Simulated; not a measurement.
A relaxed cell of Al3B2Sb5 is given with its symmetry left out. The cell was found from a structure generator's guess, not taken from experiment.

Computed with DFT PBE, scalar-relativistic, plane waves, PAW. Cutoff 420 eV, Γ-centred mesh, Gaussian smearing, no spin polarisation.

```xyz
10
Lattice="-2.0480 2.0480 15.0128 2.0480 -2.0480 15.0128 2.0480 2.0480 -15.0128" Properties=species:S:1:pos:R:3 pbc="T T T"
Al    2.0480    0.0000    7.5064
Al    2.0480    0.0000   13.3608
Al    2.0480    0.0000    1.6520
B     0.0000    2.0480   10.4323
B     0.0000    2.0480    4.5805
Sb    0.0000    0.0000   18.3393
Sb    0.0000    0.0000    5.8351
Sb    0.0000    0.0000   24.1905
Sb    0.0000    0.0000   11.6864
Sb    0.0000    0.0000    0.0000
```

Formation energies are uncorrected and refer to the elements' standard structures at the same level.

Problem. Find its symmetry and describe it.

Solution. I-4m2 (No. 119), with Al and B ordered on zinc blende sites. Conventional cell: a = 4.096 Å, c = 30.026 Å. Al on a site of symmetry -4m2 has 4 Sb at 2.64 Å; Al on a site of symmetry 2mm has 4 Sb at 2.63–2.65 Å; around B lie 4 Sb at 2.40 Å; Sb on a site of symmetry 2mm has 2 B at 2.40 Å and 2 Al at 2.65 Å; 2 more sites not described.

Problem. What is its formation energy per atom?

Solution. +0.21 eV/atom. The separate elements lie lower, so it is unstable against them.

Problem. Is it a metal?

Solution. It can't be told: by band count a gap of 0.02 eV opens on the 14×14×14 mesh, less than the smearing, so the run treats the cell as a metal.

The last run used a 14×14×14 mesh for its 10-atom cell and Gaussian smearing of 0.10 eV. Spin–orbit coupling, which can matter for Sb, is left out. A structure relaxed within its symmetry needn't be a true minimum.

Wall time of the runs with 10 atoms in the input, where recorded: PBE single point, 18 s; PBE cell relaxation (2 runs), 2.5 to 15 min each. They ran on 4 threads of AMD EPYC (Zen 3). Launch command: `dft run input.yaml --threads 4 --pin off --max-ram 8192MiB --backend cpu --events-out ev --progress --plain --runs-dir out`. Each time covers all that its run computed. The hosts were shared with other jobs. The program was a development build.
